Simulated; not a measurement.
This P structure is the end of a relaxation. The cell was found from a structure generator's guess, not taken from experiment.

Method: DFT PBE, scalar-relativistic, plane waves, PAW. Cutoff 420 eV, Γ-centred mesh, Gaussian smearing, no spin polarisation.

```xyz
2
Lattice="-1.7480 1.7480 2.4851 1.7480 -1.7480 2.4851 1.7480 1.7480 -2.4851" Properties=species:S:1:pos:R:3 pbc="T T T"
P     0.0000    0.0000    1.1334
P     0.0000    0.0000    3.8369
```

Energies count from the standard state of P at the same level. The references include black phosphorus.

Q: Find its symmetry and describe it.

A: I4/mmm (No. 139). Conventional cell: a = 3.496 Å, c = 4.970 Å. P has 1 P at 2.27 Å, 4 P at 2.48 Å and 1 P at 2.70 Å.

Q: How far does it lie from the standard state of P?

A: +0.08 eV/atom. It lies above the standard state, so it could only be metastable.

Q: Is it a metal?

A: Yes, bands cross the Fermi level on the 22×22×22 mesh.

The last run used a 22×22×22 mesh for its 2-atom cell and Gaussian smearing of 0.10 eV. The reference form of P is held partly by dispersion forces, which this level lacks. A later test with randomly moved atoms led to a structure 35 meV/atom lower, so this end is a saddle point or a shallow minimum.

Wall times, where recorded: PBE single point (4 atoms), 4.1 s; PBE cell relaxation (2 runs, 2 to 4 atoms), 1.7 to 1.8 min each. They ran on one thread of Arm Neoverse V1. This isn't a like-for-like benchmark. The hosts were shared, so the times are rough. The program was a development build.
